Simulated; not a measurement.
**Structure relaxation of Al3N**

Theory: DFT PBE, scalar-relativistic, plane waves, PAW. Cutoff 420 eV, Γ-centred k mesh, Gaussian smearing, no spin polarisation in the final step.

A relaxed cell is given with its space group left out.

```xyz
8
Lattice="4.7994 0.0000 0.0000 0.0000 4.7994 0.0000 0.0000 0.0000 4.7994" Properties=species:S:1:pos:R:3 pbc="T T T"
Al    0.0000    2.3997    1.1998
Al    0.0000    2.3997    3.5995
Al    1.1998    0.0000    2.3997
Al    3.5995    0.0000    2.3997
Al    2.3997    3.5995    0.0000
Al    2.3997    1.1998    0.0000
N     0.0000    0.0000    0.0000
N     2.3997    2.3997    2.3997
```

The zero of energy is the elements' standard structures at the same level (N₂ as a molecule); no fitted shifts are applied.

(1) What space group does it have?

(2) What is its formation energy per atom?

(3) Is it a metal?

Answers

(1) Pm-3n (No. 223). Conventional cell: a = 4.799 Å. Around Al lie 2 Al at 2.40 Å, 4 N at 2.68 Å and 8 Al at 2.94 Å; N is coordinated by 12 Al at 2.68 Å.

(2) 0.80 eV/atom.

(3) Yes, bands cross the Fermi level on the 8×8×8 mesh.

The final run used a 8×8×8 mesh on its 8-atom cell and 0.10 eV smearing. The k mesh leaves about 4 meV/atom of noise in metals. The cell came from a trial start, so Al3N may not exist in this structure.

Cost: 5 runs of about 9.6 core-minutes in all, on Intel Xeon 6975P-C (Granite Rapids) (shared hosts).